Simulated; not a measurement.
# Density of states of AuBr

```
Au Br
1.0
     4.48550    0.00000    0.00000
    -2.24275    3.88456    0.00000
     0.00000    0.00000    8.04661
Au Br
2 2
Direct
  0.33333 0.66667 0.93803
  0.66667 0.33333 0.43803
  0.33333 0.66667 0.43797
  0.66667 0.33333 0.93797
```

The structure comes from a relaxation in the same program, started in the wurtzite type, and has space group P6_3/mmc. Whether it is a known phase or the ground state wasn't checked. The relaxation left the symmetry of that type.

No spin–orbit coupling, which matters for the heavy atoms here.

All numbers below come from DFT, PBE, all-electron LAPW, scalar-relativistic.

Sampling and basis: a Γ-centred 9×9×5 k mesh, Fermi–Dirac smearing of 0.05 eV, basis error target 1 meV/atom, no spin polarisation.

States per eV and cell, averaged over 0.4 eV, from -5.8 to 3.6 eV, with energies (bin centres) from the Fermi level; empty bins are left out. The partial columns, the largest 4 alone, are projections on Löwdin-orthogonalised atomic shells (those that the program's projection atoms carry: the occupied ones and, for some elements, an empty d or f shell; other empty shells have no column), summed over atoms of an element. Weights on diffuse s and p shells depend on that basis and aren't pure angular character.

```
E (eV)  total  Au 5d  Br 4p  Au 6s  Br 4s
  -5.7   9.10   1.96   5.48   1.55   0.03
  -5.3   3.13   1.44   1.65   0.03   0.00
  -4.9   5.34   2.10   3.21   0.00   0.00
  -4.5   2.42   0.73   1.67   0.00   0.00
  -4.1   2.78   1.25   1.52   0.01   0.00
  -3.7   6.37   2.75   3.56   0.04   0.00
  -3.3   0.78   0.34   0.42   0.01   0.00
  -2.9   8.96   8.51   0.28   0.02   0.08
  -2.5  12.49  12.05   0.21   0.09   0.08
  -2.1  11.20   8.41   1.68   0.94   0.09
  -1.7   6.12   3.59   2.22   0.20   0.03
  -1.3   7.87   4.10   3.39   0.26   0.04
  -0.9   1.79   0.90   0.65   0.18   0.03
  -0.5   1.17   0.58   0.49   0.06   0.01
  -0.1   0.47   0.24   0.22   0.01   0.00
   0.3   0.20   0.05   0.06   0.08   0.01
   0.7   0.45   0.06   0.12   0.23   0.03
   1.1   0.67   0.07   0.18   0.37   0.04
   1.5   0.91   0.06   0.24   0.53   0.05
   1.9   1.28   0.06   0.33   0.75   0.05
   2.3   2.25   0.09   0.59   1.29   0.06
   2.7   2.52   0.08   0.68   1.42   0.04
   3.1   1.60   0.05   0.48   0.93   0.01
   3.5   0.11   0.00   0.04   0.07   0.00
```

Where is the centre of the filled Au 5d states between -14 eV and the top of the filled states?

-2.74 eV from the Fermi level.

Timing: the run behind this (4 atoms in its input) took 9.4 min of wall time on one thread (processor not recorded). The program was a development build.
